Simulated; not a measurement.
Structure relaxation of Nb2Te

The calculation used DFT PBE, scalar-relativistic, plane waves, PAW. Cutoff 420 eV, Γ-centred k mesh, Gaussian smearing, no spin polarisation in the final step.

Nb2Te was placed on the cadmium chloride structure type (R-3m, No. 166), with Te in place of Cd, Nb in place of Cl, at a guessed volume.

```
Nb Te
1.0
     1.85562    1.07134    5.60444
    -1.85562    1.07134    5.60444
     0.00000   -2.14268    5.60444
Nb Te
2 1
Direct
  0.75000 0.75000 0.75000
  0.25000 0.25000 0.25000
  0.00000 0.00000 0.00000
```

Cell and atoms relax at zero pressure; the relaxation can't lower the symmetry of the start. After a coarse first stage the cell is made exact in the group found at 0.06 Å.

Energies over the elements count from the elements' standard structures at the same level, with no empirical corrections.

(1) What does it relax into?

(2) What are its volume, energy, density and gap?

Results:

(1) It keeps R-3m (No. 166). The result has the cadmium chloride structure. Conventional cell: a = 3.362 Å, c = 19.195 Å. Around Nb lie 3 Nb at 2.76 Å, 3 Te at 2.95 Å and 6 Nb at 3.36 Å; around Te lie 6 Nb at 2.95 Å and 6 Te at 3.36 Å.

```xyz
3
Lattice="1.6809 0.9705 6.3983 -1.6809 0.9705 6.3983 0.0000 -1.9409 6.3983" Properties=species:S:1:pos:R:3 pbc="T T T"
Nb    0.0000    0.0000   15.0158
Nb    0.0000    0.0000    4.1790
Te    0.0000    0.0000    0.0000
```

(2) The volume per atom is 20.87 Å³. The density is 8.31 g/cm³ and the energy over the elements is 0.16 eV/atom. The gap on the 18×18×18 mesh is 0 eV (a metal).

The final run used a 18×18×18 mesh on its 3-atom cell and 0.10 eV smearing. For metals, differences of a few meV/atom aren't resolved. Spin–orbit coupling is left out. A structure relaxed within its symmetry needn't be a true minimum.

Cost: 3 runs of about 3 core-minutes in all, on Arm Neoverse V2 (shared hosts).